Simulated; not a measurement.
Zincblende LaSb, relaxed with r2SCAN, was run under altered settings. All numbers are computed, without spin polarisation but where a row says otherwise.

```
La Sb
1.0
     0.00000    3.63697    3.63697
     3.63697    0.00000    3.63697
     3.63697    3.63697    0.00000
La Sb
1 1
Direct
  0.00000 0.00000 0.00000
  0.25000 0.25000 0.25000
```

The base run's other keys:
```yaml
kpoints:
  mp_grid: { grid: [4, 4, 4] }
hamiltonian:
  xc: pbesol
scf:
  occupations: { method: fixed }
  n_extra_bands: 4
```

It takes 6 iterations with 1893 plane waves at 420 eV and 8 k points, and leaves a mean stress of -1.29 GPa. The gap over this mesh is 1.254 eV. It ran on 4 threads of Arm Neoverse N1, on a shared host.

Outcomes, with energy and stress as changes against the base:
```tsv
setting	outcome	ΔF (meV/atom)	Δ mean stress (GPa)	gap on the mesh (eV)	iterations	wall time
kpoints.mp_grid.shift: [0, 0, 0.5]	converged, warned	+0.3	+0.02	1.453	6	1.2 s
scf.occupations: methfessel_paxton 0.05	converged	0.0	0.00	1.254	6	1 s
scf.mixing.preconditioner: kerker	converged	0.0	0.00	1.254	7	1.1 s
scf.occupations: methfessel_paxton 0.001	converged	0.0	0.00	1.254	6	1 s
basis.ecutwfc: 250	converged, warned	+688	+0.14	1.232	7	0.71 s
basis.ecutwfc: 500	converged	-0.7	0.00	1.254	6	1.2 s
basis.ecutwfc: 600	converged	-0.8	0.00	1.254	6	1.3 s
scf.n_extra_bands: 1	converged	0.0	0.00	1.254	6	0.98 s
basis.ecutwfc: 750	converged	-0.9	0.00	1.254	6	1.6 s
hamiltonian.dispersion: d4	converged	-170	-0.58	1.254	6	1 s
scf.occupations: fermi_dirac 0.001	converged	0.0	0.00	1.254	6	1 s
scf.occupations: methfessel_paxton 0.2	converged	0.0	0.00	1.254	6	1 s
scf.occupations: gaussian 0.2	converged	0.0	0.00	1.254	6	1.2 s
scf.max_iter: 3	not converged	–	–	–	3	0.94 s
basis.ecutwfc: 80	converged, warned	+263612	-17.87	3.612	14	0.58 s
```
A dash marks a value that wasn't obtained or can't be compared. Stress is positive in compression. Its mean hides that meshes of lower symmetry stress the axes unequally. The base took 1 s.

- kpoints.mp_grid.shift: [0, 0, 0.5]. The free energy moves by +0.3 meV an atom, the mean stress by +0.02 GPa and the gap on the mesh by +0.199 eV (to 1.453). The mesh breaks the crystal's symmetry, so the stress, and any force that symmetry no longer fixes, lose it too. The gap changes mostly because other points are sampled; a mesh that misses a band edge overestimates it. Warned: symmetry narrowed by mesh.
- basis.ecutwfc: 250. 869 plane waves in place of 1893. The free energy moves by +688 meV an atom, the mean stress by +0.14 GPa and the gap on the mesh by -0.022 eV (to 1.232). The basis is too small: these are errors of the cutoff. Warned: cutoff below recommended.
- hamiltonian.dispersion: d4. The free energy moves by -170 meV an atom, the mean stress by -0.58 GPa and the gap on the mesh by 0.000 eV (to 1.254). A pairwise correction adds to energy, forces and stress and leaves the bands alone.
- scf.max_iter: 3. The run did not converge. It stopped after 3 iterations; the base needs 6. Nothing that it printed is a property of the solid. Error: did not converge after 3 iterations: dr2 = 1.42e-4 (threshold 1.00e-7), under the density mixer `msr1`, which `scf.mixing.algorithm: auto` chose by the deck's other keys (type `scf.mixing.algorithm: msr1` to keep it) […]
- basis.ecutwfc: 80. 169 plane waves in place of 1893. The free energy moves by +263612 meV an atom, the mean stress by -17.87 GPa and the gap on the mesh by +2.358 eV (to 3.612). The basis is too small: these are errors of the cutoff. Warned: cutoff below recommended.

Within 1 meV an atom, 0.1 GPa and 0.005 eV of the base stay: scf.occupations: methfessel_paxton 0.05; scf.mixing.preconditioner: kerker; scf.occupations: methfessel_paxton 0.001; basis.ecutwfc: 500; basis.ecutwfc: 600; scf.n_extra_bands: 1; basis.ecutwfc: 750; scf.occupations: fermi_dirac 0.001; scf.occupations: methfessel_paxton 0.2; scf.occupations: gaussian 0.2.

Spin-orbit coupling is left out, which matters wherever the heavy atoms make up the band edges.
